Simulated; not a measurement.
# Structure search for VSnTe3

Computed with DFT PBE, scalar-relativistic, plane waves, PAW. All cells share a 420 eV cutoff and Γ-centred k meshes spaced at most about 0.3 Å⁻¹ (about 0.25 or finer for metals, 2π included). Spin is collinear in cells that carry moments; the others ran without spin or lost their moments.

Energies over the elements count from the elements' standard structures at the same level, with no fitted energy shifts. The references include grey tin.

Temperature and zero-point effects are left out. Larger cells and other orderings weren't all tried, so the list isn't exhaustive. For metals, differences of a few meV/atom aren't resolved. Weakly bound directions are ill-defined at this level, which has no dispersion term (P3m1 at 30.4 Å³/atom, P3m1 at 29.5 Å³/atom, R-3), and this can change margins and order among such cells. These runs have no spin–orbit coupling, which can matter for Te. The reference form of Te is held partly by dispersion forces, which this level lacks. The magnetic state reached may not be the lowest.

Invented guesses were relaxed alike, and ends that match in structure, energy and magnetic state were merged. ΔE counts from the first row. Coordination counts Te atoms around Sn and V (those within 1.25 times the shortest such distance or 1.15 times the sum of covalent radii; a plus sign parts nearer from farther groups).

```tsv
#	reached from	type and space group	atoms	Å³/atom	coordination	ΔE (meV/atom)	gap on mesh (eV)	moments
1	a cell proposed by chemical analogy	P3m1 (No. 156)	10	30.4	V 6, Sn 3+3	0	0.00	opposed, 1.7 μB
2	a cell proposed by chemical analogy	C2/m (No. 12)	10	30.6	V 6, Sn 4	48	0.00	parallel, 2.0 μB
3	a cell proposed by chemical analogy	P-31m (No. 162)	10	29.7	V 6, Sn 3	58	0.00	parallel, 1.8 μB
4	a cell proposed by chemical analogy	P3m1 (No. 156)	5	29.5	V 6, Sn 3+3	60	0.00	none
5	a cell proposed by chemical analogy	R-3 (No. 148)	10	31.8	V 6, Sn 3	81	0.00	parallel, 1.9 μB
```

The lowest: Space group P3m1 (No. 156), trigonal, a = 4.012 Å, c = 10.903 Å. V has 6 Te at 2.75–2.80 Å; around Sn lie 3 Te at 2.90 Å and 3 Te at 3.47 Å; Te on its first site is surrounded by 3 V at 2.75 Å; Te on its second site is surrounded by 3 V at 2.80 Å; around Te on its third site lie 3 Sn at 2.90 Å. The opposed moments need a cell of 10 atoms. Its energy over the elements is −0.23 eV/atom. It lies below the elements, which doesn't yet make it stable against other compounds or structures. An observed structure of this formula, if there is one, may be missing.

```cif
data_structure
_symmetry_space_group_name_H-M 'P3m1'
_symmetry_Int_Tables_number 156
_cell_length_a 4.0115
_cell_length_b 4.0115
_cell_length_c 10.9031
_cell_angle_alpha 90.000
_cell_angle_beta 90.000
_cell_angle_gamma 120.000
_cell_volume 151.95
loop_
_atom_site_label
_atom_site_type_symbol
_atom_site_symmetry_multiplicity
_atom_site_Wyckoff_symbol
_atom_site_fract_x
_atom_site_fract_y
_atom_site_fract_z
_atom_site_occupancy
V1 V 1 b 0.33333 0.66667 0.15457 1
Sn1 Sn 1 a 0.00000 0.00000 0.53577 1
Te1 Te 1 a 0.00000 0.00000 0.01873 1
Te2 Te 1 c 0.66667 0.33333 0.29938 1
Te3 Te 1 b 0.33333 0.66667 0.69655 1
```

The second: Space group C2/m (No. 12), monoclinic, a = 7.550 Å, b = 12.993 Å, c = 7.044 Å, β = 117.5°. V is surrounded by 6 Te at 2.75–2.79 Å; around Sn lie 4 Te at 2.91–3.05 Å and 1 Sn at 3.37 Å; around Te on a site of symmetry 1 lie 2 V at 2.75–2.76 Å and 1 Sn at 2.91 Å; Te on a site of symmetry m has 2 V at 2.79 Å, 2 Sn at 2.99–3.05 Å and 1 Te at 3.47 Å. Counting Te atoms around Sn and V, the first has V 6, Sn 3+3 and the second has V 6, Sn 4. Cells relaxed within their symmetry can be saddle points. Some types were kept out of the candidates beforehand, so the set may lack a known form.
